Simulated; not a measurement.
Level of theory: DFT PBE, scalar-relativistic, plane waves, PAW. All cells share a 420 eV cutoff and Γ-centred k meshes spaced at most about 0.3 Å⁻¹ (about 0.25 or finer for metals, 2π included). Spin is collinear in cells that carry moments; the others ran without spin or lost their moments.

Each guess is relaxed in cell and atoms at zero pressure, on a coarse mesh first where it starts far from rest and then on a converged one. The steps can't lower the symmetry of the start, but it can rise. Energies are static (0 K, no zero-point motion).

Two unrelaxed guesses for Al2RuCN2:

Guess 1. (collinear spin from parallel moments)

```cif
data_structure
_symmetry_space_group_name_H-M 'P4/mmm'
_symmetry_Int_Tables_number 123
_cell_length_a 3.7764
_cell_length_b 3.7764
_cell_length_c 5.0063
_cell_angle_alpha 90.000
_cell_angle_beta 90.000
_cell_angle_gamma 90.000
_cell_volume 71.40
loop_
_atom_site_label
_atom_site_type_symbol
_atom_site_symmetry_multiplicity
_atom_site_Wyckoff_symbol
_atom_site_fract_x
_atom_site_fract_y
_atom_site_fract_z
_atom_site_occupancy
Al1 Al 2 f 0.00000 0.50000 0.00000 1
Ru1 Ru 1 b 0.00000 0.00000 0.50000 1
C1 C 1 a 0.00000 0.00000 0.00000 1
N1 N 2 h 0.50000 0.50000 0.27101 1
```

Guess 2. (collinear spin from parallel moments)

```cif
data_structure
_symmetry_space_group_name_H-M 'I4/mmm'
_symmetry_Int_Tables_number 139
_cell_length_a 3.7571
_cell_length_b 3.7571
_cell_length_c 9.7631
_cell_angle_alpha 90.000
_cell_angle_beta 90.000
_cell_angle_gamma 90.000
_cell_volume 137.81
loop_
_atom_site_label
_atom_site_type_symbol
_atom_site_symmetry_multiplicity
_atom_site_Wyckoff_symbol
_atom_site_fract_x
_atom_site_fract_y
_atom_site_fract_z
_atom_site_occupancy
Al1 Al 4 d 0.00000 0.50000 0.25000 1
Ru1 Ru 2 b 0.50000 0.50000 0.00000 1
C1 C 2 a 0.00000 0.00000 0.00000 1
N1 N 4 e 0.00000 0.00000 0.34813 1
```

Problem. Do they relax into the same structure? If not, which is lower?

Solution. No. Guess 2 ends lower, by 0.30 eV/atom. Guess 1: P4/mmm at 11.9 Å³/atom → P4/mmm at 11.1 Å³/atom; Guess 2: I4/mmm at 11.5 Å³/atom → I4/mmm at 11.3 Å³/atom. Counting C or N atoms around Al and Ru (for each partner element, those within 1.25 times its shortest distance or 1.15 times the sum of covalent radii, where it is the nearest in units of that sum or under 1.3), the end of guess 1 has Al 6, Ru 2 and the end of guess 2 has Al 4, Ru 6. The end of guess 1 holds N–N pairs (shortest 1.39 Å); in the end of guess 2 the shortest N–N distance is 2.75 Å. End of guess 1. Conventional cell: a = 4.095 Å, c = 3.975 Å. Al is surrounded by 2 C at 2.05 Å, 4 N at 2.16 Å and 4 Ru at 2.85 Å; Ru is surrounded by 2 C at 1.99 Å and 8 Al at 2.85 Å; around C lie 2 Ru at 1.99 Å and 4 Al at 2.05 Å; N has 1 N at 1.39 Å and 4 Al at 2.16 Å. End of guess 2. Conventional cell: a = 3.500 Å, c = 11.057 Å. Al is surrounded by 4 N at 1.85 Å; around Ru lie 2 N at 2.17 Å and 4 C at 2.47 Å; C is surrounded by 4 Ru at 2.47 Å; around N lie 4 Al at 1.85 Å and 1 Ru at 2.17 Å.

Ends held by symmetry can be saddle points. Neither end is the lowest form computed: that has space group P-4m2 (No. 115) and lies 0.52 eV/atom below the better end. Even the lowest of the cells shown lies +0.32 eV/atom against the elements. The magnetic state reached may not be the lowest. Some candidate types were left out of the draw beforehand, so a known form may be missing.
